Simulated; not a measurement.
Level of theory: DFT PBE, scalar-relativistic, plane waves, PAW. Settings: cutoff 420 eV, Γ-centred meshes spaced at most about 0.3 Å⁻¹, and about 0.25 Å⁻¹ or finer for metals (2π included), Gaussian smearing. No spin polarisation.

These are static total energies at zero pressure.

Two forms of Ti3C2 were relaxed alike.

1. Space group P6_3/mmc (No. 194), hexagonal, a = 3.072 Å, c = 15.153 Å. Ti on a site of symmetry 3m is surrounded by 3 C at 2.07 Å and 4 Ti at 2.86–2.95 Å; Ti on a site of symmetry -3m has 6 C at 2.20 Å; C is surrounded by 3 Ti at 2.07 Å and 3 Ti at 2.20 Å.

2. Space group P-3m1 (No. 164), trigonal, a = 3.096 Å, c = 7.308 Å. Ti on a site of symmetry -3m has 6 C at 2.20 Å; around Ti on a site of symmetry 3m lie 3 C at 2.08 Å; C is surrounded by 3 Ti at 2.08 Å and 3 Ti at 2.20 Å.

**Question.** Which is lower in energy, and by how much?

**Answer.** Cell 2 is lower, by 36 meV/atom. Cell 1 has space group P6_3/mmc (No. 194), 12.4 Å³/atom and no gap on its mesh; cell 2 has space group P-3m1 (No. 164), 12.1 Å³/atom and no gap. Origin: cell 1, reached from a Materials Project cell; cell 2, invented. Shaken at random and relaxed again, cell 2 came back. Checks on cell 1: imaginary modes at Γ (to 43i cm⁻¹). Checks on cell 2: no imaginary mode on a 3×3×1 q mesh.
